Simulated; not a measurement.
MnO2, relaxation

input.yaml:

```yaml
crystal:
  lattice:
    - [4.47722365, 0.0, 0.0]
    - [0.0, 4.47722365, 0.0]
    - [0.0, 0.0, 2.94311047]
  atoms:
    - { symbol: Mn, position: [0.0, 0.0, 0.0], spin: 3.0 }
    - { symbol: Mn, position: [0.5, 0.5, 0.5], spin: 3.0 }
    - { symbol: O, position: [0.304, 0.304, 0.0] }
    - { symbol: O, position: [0.696, 0.696, 0.0] }
    - { symbol: O, position: [0.804, 0.196, 0.5] }
    - { symbol: O, position: [0.196, 0.804, 0.5] }
kpoints:
  mp_grid: { grid: [5, 5, 8], shift: [0, 0, 0] }
magnetization:
  spin_polarized: true
scf:
  occupations: { method: fermi_dirac }
  lower_state_search: "off"
hamiltonian:
  pseudopotentials: { kind: paw }
  xc: pbesol
  hubbard:
    projectors: all-electron-ortho-atomic
    sites: [{ species: Mn, l: d, u_eff: 4.1 }]
basis:
  ecutwfc: 420
  fft_grid_basis: typed
relax:
  max_steps: 60
  cell: { p_target: 0.0 }
output:
  forces: true
  stress: true
  eigenvalues: true
  bader: true
  populations: true
  elf: true
  write_potential: true
  volumetric_format: npy
  dos:
    e_range: [-12, 8]
    de: 0.05
    projected: { site_lists: { Mn: [Mn], O: [O] } }
  write_density: true
checkpoint:
  read: saved_state
```

Run with:

```bash
dft run input.yaml --threads 2 --pin off --max-ram 4096MiB --backend cpu --events-out ev --progress --plain --runs-dir out
```

Origin of the cell: a known structure type with other elements, at an estimated volume, so it need not be a known compound.

The smearing width isn't typed, so it takes its default of 0.1 eV.

The saved state is a converged single point of the same cell, with its larger moments on Mn1 up, Mn2 up.

Steps («new basis» is an SCF on plane waves selected anew at the same cell):

| step | ΔF (meV/atom) | max force component (eV/Å) | P (GPa) | volume (Å³) | SCF iterations | step was |
| --- | --- | --- | --- | --- | --- | --- |
| 1 | 0.0 | 0.203 | -7.62 | 59.00 | 11 | accepted |
| 2 | -9.2 | 0.092 | -4.46 | 57.85 | 8 | accepted |
| 3 | -14.1 | 0.000 | 0.37 | 56.36 | 9 | accepted |
| 4 | -14.1 | 0.002 | -0.02 | 56.48 | 5 | accepted |
| 5 | -14.1 | 0.000 | 0.01 | 56.47 | 4 | accepted |
| 6 | -12.1 | 0.000 | -0.35 | 56.47 | 8 | new basis |
| 7 | -12.3 | 0.000 | -0.01 | 56.37 | 6 | accepted |
| 8 | -12.2 | 0.000 | -0.02 | 56.37 | 7 | new basis |

The starting structure.

Space group P4_2/mnm (No. 136); the run's cell has a = 4.477 Å, b = 4.477 Å, c = 2.943 Å, α = 90.00°, β = 90.00°, γ = 90.00°. Shortest distances: Mn–O 1.92 Å, O–O 2.48 Å, Mn–Mn 2.94 Å.

After:

Space group P4_2/mnm (No. 136); the run's cell has a = 4.400 Å, b = 4.400 Å, c = 2.912 Å, α = 90.00°, β = 90.00°, γ = 90.00°. Shortest distances: Mn–O 1.89 Å, O–O 2.42 Å, Mn–Mn 2.91 Å.

```xyz
6
Lattice="4.3997 0.0000 0.0000 0.0000 4.3997 0.0000 0.0000 0.0000 2.9123" Properties=species:S:1:pos:R:3 pbc="T T T"
Mn    0.0000    0.0000    0.0000
Mn    2.1998    2.1998    1.4562
O     1.3451    1.3451    0.0000
O     3.0546    3.0546    0.0000
O     3.5449    0.8547    1.4562
O     0.8547    3.5449    1.4562
```

* Free energy lowered by: 12.2 meV/atom
* Volume change: -4.45 %
* Final pressure: -0.02 GPa
* Relaxation steps listed: 8
* Site moments at the end (small spheres, which read low): Mn1 +2.7, Mn2 +2.7 μB
* Total moment: 6.03 μB

Caveats: the magnetic state was chosen at the start cell and may not be the lowest after relaxing; the relaxation held the start's symmetry, so the end may be a saddle point.

The run took 93 s on 2 threads of Arm Neoverse N1, on a shared host, peak memory 0.45 GiB, from a saved density.
